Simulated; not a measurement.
A 12-atom cell of Hf3SiO8 built on the anatase structure (relaxed group Cm): a field-response calculation (clamped ions) in a PAW code (r2SCAN). The cell was relaxed beforehand with r2SCAN.

input.yaml:
```yaml
crystal:
  lattice:
    - [5.4177639387, -1.9593191009, 0.0779501205]
    - [5.4177639387, 1.9593191009, 0.0779501205]
    - [-2.7983257662, 0.0, 7.105208144]
  atoms:
    - { symbol: Hf, position: [-0.0217389269, -0.0217389269, -0.0131800402] }
    - { symbol: Hf, position: [0.2576044478, 0.2576044478, 0.3695028199] }
    - { symbol: O, position: [0.4643308254, 0.4643308254, 0.4758664062] }
    - { symbol: O, position: [0.2206478758, 0.2206478758, 0.0917280282] }
    - { symbol: O, position: [0.052422021, 0.052422021, 0.2680872194] }
    - { symbol: O, position: [0.8035580638, 0.8035580638, 0.4125857487] }
    - { symbol: Hf, position: [0.0112465857, 0.0112465857, 0.5083968584] }
    - { symbol: Si, position: [0.2408226388, 0.2408226388, 0.8741853549] }
    - { symbol: O, position: [0.4162477127, 0.4162477127, 0.9560495482] }
    - { symbol: O, position: [0.2177046537, 0.2177046537, 0.6293029659] }
    - { symbol: O, position: [0.0634513191, 0.0634513191, 0.7901987958] }
    - { symbol: O, position: [0.7737027829, 0.7737027829, 0.8872762946] }
kpoints:
  mp_grid: { grid: [6, 6, 4] }
hamiltonian:
  xc: r2scan
scf:
  occupations: { method: fixed }
dielectric: {}
```

It took 3.3 min on 1 × NVIDIA H100 80GB HBM3 with 2 threads of AMD EPYC 7R13 Processor (Zen 3) (shared host), load about 0.7 per core; peak host memory 6.4 GiB.

Output, abridged:
```
Pseudopotential: Hf, paw, valence charge 26, recommended cutoff 500 eV (meta_gga)
Pseudopotential: O, paw, valence charge 6, recommended cutoff 500 eV (meta_gga)
Pseudopotential: Si, paw, valence charge 4, recommended cutoff 500 eV (meta_gga)
Functional definition: r2SCAN
Crystal: 12 atoms, lattice volume = 151.700 Å³
Basis set: ecut = 500 eV, 3865 PW (Γ)
Bands: 78, of which v1, the nominal top of the filled ones, is band 65 counted from 1 (64 counted from 0)
Symmetry: 2 space group operations
k-points: 76 of 144 (irreducible under 1 space group operation, time reversal used)
SCF converged after 13 iterations
Free energy (F): -52407.164904 eV
Fermi energy:    10.013024 eV
--- Dielectric response (ions clamped): 3 representative field directions + reference, inside a basis on a mesh of 144 k-points ---
  ε∞ (high-frequency dielectric tensor):
        3.771587     0.000000     0.043709
        0.000000     3.822553     0.000000
        0.043709     0.000000     3.763744
  Born effective charges Z* (e; rows j = field, columns β = displacement):
    site 0:
         4.74769    0.00000    0.14547
         0.00000    4.83055    0.00000
         0.10968    0.00000    4.65983
    site 1:
         4.85662    0.00000   -0.03950
         0.00000    5.26728    0.00000
         0.11240    0.00000    4.85671
    site 2:
        -2.21401    0.00000   -0.46213
         0.00000   -4.19373    0.00000
        -0.50244    0.00000   -1.24805
    site 3:
        -2.18230    0.00000    0.52819
         0.00000   -1.21535    0.00000
         0.25115    0.00000   -3.48901
    site 4:
        -2.61915    0.00000    0.23244
         0.00000   -1.00475    0.00000
         0.25632    0.00000   -3.74298
    site 5:
        -2.22178    0.00000   -0.41540
         0.00000   -4.20638    0.00000
        -0.47183    0.00000   -1.19226
    site 6:
         4.90496    0.00000   -0.12307
         0.00000    5.28382    0.00000
        -0.03461    0.00000    5.01948
    site 7:
         4.06651    0.00000    0.05262
         0.00000    4.20749    0.00000
        -0.16255    0.00000    4.53537
    site 8:
        -1.86775    0.00000   -0.32783
         0.00000   -3.79981    0.00000
        -0.29923    0.00000   -1.20644
    site 9:
        -2.62705    0.00000    0.09876
         0.00000   -1.21255    0.00000
         0.45708    0.00000   -3.27664
    site 10:
        -2.59523    0.00000    0.75160
         0.00000   -1.05150    0.00000
         0.69129    0.00000   -3.49700
    site 11:
        -2.24849    0.00000   -0.44115
         0.00000   -2.90507    0.00000
        -0.40725    0.00000   -1.41901
  ε∞ is read to err by 1.6e-2, Z* by 1.5e-1 e
```

ε∞: a tensor with principal values 3.72, 3.81, 3.82. Born charges, averaged over directions: Hf +4.75 to +5.07, O -2.55 to -2.19, Si +4.27 e. The program notes that the ground state's band table doesn't vouch for all the bands that the response reads.

All values are calculated for a non-magnetic cell, which may be hypothetical.
